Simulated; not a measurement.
Level of theory: DFT PBE, scalar-relativistic, plane waves, PAW. Settings: cutoff 420 eV, Γ-centred meshes spaced at most about 0.3 Å⁻¹, and about 0.25 Å⁻¹ or finer for metals (2π included), Gaussian smearing. No spin polarisation in the final relaxations.

All energies are static (0 K, no zero-point motion).

Compare these two cells of Al2BiBr, each relaxed at this level.

A.

```yaml
crystal:
  lattice:
    - [4.27866, 0.00000, 0.00000]
    - [0.00000, 4.27866, 0.00000]
    - [0.00000, 0.00000, 5.97793]
  atoms:
    - { symbol: Al, position: [0.50000, 0.50000, 0.50000] }
    - { symbol: Al, position: [0.00000, 0.00000, 0.50000] }
    - { symbol: Bi, position: [0.50000, 0.50000, 0.00000] }
    - { symbol: Br, position: [0.00000, 0.00000, 0.00000] }
```

B.

```yaml
crystal:
  lattice:
    - [4.68411, 0.00000, 0.00000]
    - [0.00000, 4.68411, 0.00000]
    - [0.00000, 0.00000, 6.61242]
  atoms:
    - { symbol: Al, position: [0.50000, 0.00000, 0.74484] }
    - { symbol: Al, position: [0.00000, 0.50000, 0.25516] }
    - { symbol: Bi, position: [0.00000, 0.00000, 0.50000] }
    - { symbol: Br, position: [0.50000, 0.50000, 0.00000] }
```

Problem. Which would you expect to be lower, and how large is the difference?

Solution. B is lower, by 98 meV/atom. A has space group P4/mmm (No. 123), 27.4 Å³/atom and no gap on its mesh; B has space group P-4m2 (No. 115), 36.3 Å³/atom and no gap. Counting Al or Bi atoms around Br (for each partner element, those within 1.25 times its shortest distance or 1.15 times the sum of covalent radii, where it is the nearest in units of that sum or under 1.3; the shortest distance is added where it exceeds 1.18 times the sum of covalent radii), A has Br 6 and B has Br 4 from 2.9 Å. The lower one is the more open, so pressure narrows the difference. Even the lower one lies +0.21 eV/atom against the reference forms of the elements (uncorrected), so neither is stable at this level. In A, around Al on its first site lie 2 Bi at 2.99 Å and 4 Al at 3.03 Å; Bi has 2 Al at 2.99 Å and 4 Br at 3.03 Å; around Br lie 2 Al at 2.99 Å and 4 Bi at 3.03 Å; 1 more site not described. In B, around Al lie 2 Bi at 2.85 Å and 2 Br at 2.89 Å; Bi has 4 Al at 2.85 Å; Br has 4 Al at 2.89 Å. Both come from invented guesses. A third cell relaxed alike, in P-1, lies 0.31 eV/atom below the lower of the two.

These runs have no spin–orbit coupling, which can matter for Bi. Cells relaxed within their symmetry can be saddle points.

Time and hardware: 3 of the runs behind this (PBE cell relaxation; inputs of 4 to 8 atoms) needed 39 s to 1.7 min of wall time each, on one thread of Intel Xeon 6975P-C (Granite Rapids). Launch command: `dft run input.yaml --threads 1 --pin off --max-ram 2560MiB --backend cpu --events-out ev --progress --plain --runs-dir out`. The hosts were shared with other jobs. The program was a development build.
